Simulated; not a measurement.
An input and the part of its output that reports the observables at the nuclei.

The cell is a COD entry, relaxed with PBE at fixed cell and then changed (volume scaled by 1.04, ions relaxed).

```yaml
crystal:
  lattice:
    - [-4.8732967324, 4.8732967324, 2.4822405394]
    - [4.8732967324, -4.8732967324, 2.4822405394]
    - [4.8732967324, 4.8732967324, -2.4822405394]
  atoms:
    - { symbol: Si, position: [0.75, 0.75, 0.0] }
    - { symbol: Si, position: [0.25, 0.25, 0.0] }
    - { symbol: Si, position: [0.1673891741, 0.6673891741, 0.8347783482] }
    - { symbol: Si, position: [0.6673891741, 0.8326108259, 0.5] }
    - { symbol: Si, position: [0.8326108259, 0.3326108259, 0.1652216518] }
    - { symbol: Si, position: [0.3326108259, 0.1673891741, 0.5] }
    - { symbol: Mo, position: [0.25, 0.75, 0.5] }
    - { symbol: Mo, position: [0.75, 0.25, 0.5] }
    - { symbol: Mo, position: [0.7240417369, 0.5766542782, 0.3006960151] }
    - { symbol: Mo, position: [0.5766542782, 0.2759582631, 0.8526125413] }
    - { symbol: Mo, position: [0.2759582631, 0.4233457218, 0.6993039849] }
    - { symbol: Mo, position: [0.4233457218, 0.7240417369, 0.1473874587] }
    - { symbol: Mo, position: [0.7759582631, 0.0766542782, 0.8526125413] }
    - { symbol: Mo, position: [0.9233457218, 0.7759582631, 0.6993039849] }
    - { symbol: Mo, position: [0.2240417369, 0.9233457218, 0.1473874587] }
    - { symbol: Mo, position: [0.0766542782, 0.2240417369, 0.3006960151] }
kpoints:
  mp_grid: { grid: [8, 8, 8] }
scf:
  occupations: { method: fermi_dirac, width: 0.05 }
hamiltonian:
  xc: pbe
  pseudopotentials: { kind: paw }
output:
  forces: true
  stress: true
  populations: true
  efg: { quadrupole_moments_barn: { Mo: -0.022 }, contact_densities: true }
  write_density: true
  write_potential: true
  elf: true
  volumetric_format: npy
relax:
  f_tol: 0.02
  max_steps: 60
```

```sh
dft run input.yaml --threads 4 --pin off --max-ram 8192MiB --backend cpu --events-out ev --progress --plain --runs-dir out
```

The run relaxes the ions first, and the block belongs to the relaxed positions.

Of the output, the block on the nuclei alone is shown; the set-up, the SCF iterations, energies, forces and stress are cut. One atom of each set with nearly equal values is shown.

```
--- PAW observables at the nuclei: V_zz in 10²¹ V/m², potentials from the cell's mean, atoms counted from 1 ---
  atom   1  Si V_zz =    +3.358245   η = 0.0000   by run symmetry: allowed
            electrostatic potential = -1370.519674 V   contact ρ = 12808.740922 e/Å³
  atom   3  Si V_zz =    +3.959409   η = 0.3434   by run symmetry: allowed
            electrostatic potential = -1370.540686 V   contact ρ = 12809.444506 e/Å³
  atom   7  Mo V_zz =    +0.414097   η = 0.0000   by run symmetry: allowed   C_q = -0.2203 MHz
            electrostatic potential = -6359.653721 V   contact ρ = 595261.560259 e/Å³
  atom   9  Mo V_zz =    +4.697428   η = 0.7375   by run symmetry: allowed   C_q = -2.4988 MHz
            electrostatic potential = -6359.423428 V   contact ρ = 595252.523381 e/Å³
```

The relaxation (2 steps) took 34 s of wall time (2.2 min of CPU time) and 1.7 GiB at its peak, on 4 threads of Intel Xeon Platinum 8375C CPU @ 2.90GHz (Ice Lake) (x86_64; 16 cores open to the job, memory cap 8.0 GiB, no GPU), a shared host with a load of 0.3 a core.

The run finds no gap above 0.1 eV (a metal, or nearly one), so the gradients can move by 10 % or more with the k-mesh. Without spin–orbit coupling (the program notes it for Mo) the gradients can shift by some per cent, and by up to a factor of two, as the program warns. At this changed cell the PBE pressure is -5 GPa.
